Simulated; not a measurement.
The numbers come from plane-wave PAW DFT: HSE06, no spin polarisation, 420 eV, 2×2×2 Γ-centred k points, fermi-dirac occupations (width 0.1 eV). Nothing was relaxed.

Computed maps in the lattice plane spanned by a (left to right, 5.15 Å, 16 points from zero) and c (bottom to top, 7.92 Å, 24 points from zero), 108° apart, at height 0.250 along b. The fields are smooth PAW ones with compensation charges, not the true ones near nuclei.

Valence density. Digits on a logarithmic scale: 0 up to 0.03 e/Å³, each further digit a factor of 1.6, 9 from 1.3 e/Å³ up:
```
0000000000012221
0000000000124441
0000000001247862
3100000013489995
4310000024899997
5420000136999997
6420000135999987
7420000012699899
6310000000467798
4200000000345676
2000000000134443
0000000000012221
0000000000000000
1000000000000122
3200000000013455
6300000000146898
7410000000479999
7410000002699999
6300000003799999
4100000003799997
1000000002578864
0000000001345431
0000000000112100
0000000000001110
```

ELF. Ten even steps from '0' (0.00) to '9' (1.00):
```
0000000000001110
0000000000001210
0000000000002300
0010000000015610
2331000000268742
5762000012578853
9972000000157437
9982000000034399
9961000000024999
9830000000147999
8300000000258999
1000000000146653
0000000000000000
0000011000000000
4100011000002566
7300010000047888
8400000000488888
8300000001688578
7100000002787688
4000000003788888
0000000002688874
0000000000355410
0000000000000000
0000000000000000
```

**Question.** The cell is KMnH₃. Which atoms lie within 0.2 Å of this plane, and where (fractions of a and c)?

**Answer.** H at (0.91, 0.64), K at (0.82, 0.23), Mn at (0.76, 0.76). The whole cell:
```xyz
10
Lattice="5.1463 0.0000 0.0000 0.0000 5.9934 0.0000 -2.4438 0.0000 7.5347" Properties=species:S:1:pos:R:3 pbc="T T T"
H     3.1056    1.4983    4.8162
H    -0.4031    4.4950    2.7185
K    -0.9416    4.4950    5.7942
K     3.6441    1.4983    1.7405
H     1.5639    2.7048    6.2357
H     1.1385    5.7015    1.2990
H     1.1385    3.2886    1.2990
H     1.5639    0.2919    6.2357
Mn    2.0556    1.4983    5.7369
Mn    0.6469    4.4950    1.7978
```

Origin: a known structure type with other elements, at an estimated volume, so it need not be a known compound. Caveats: no spin polarisation, so a magnetic state may lie lower; hybrid functional on a coarse k mesh; atoms or cell far from equilibrium.

Cost: the run behind this (10 atoms in its input) took 89 s of wall time on 2 threads (processor not recorded). Command: `dft run input.yaml --threads 2 --pin off --max-ram 5120MiB --backend cpu --events-out ev --progress --plain --runs-dir out`. The program was a development build.
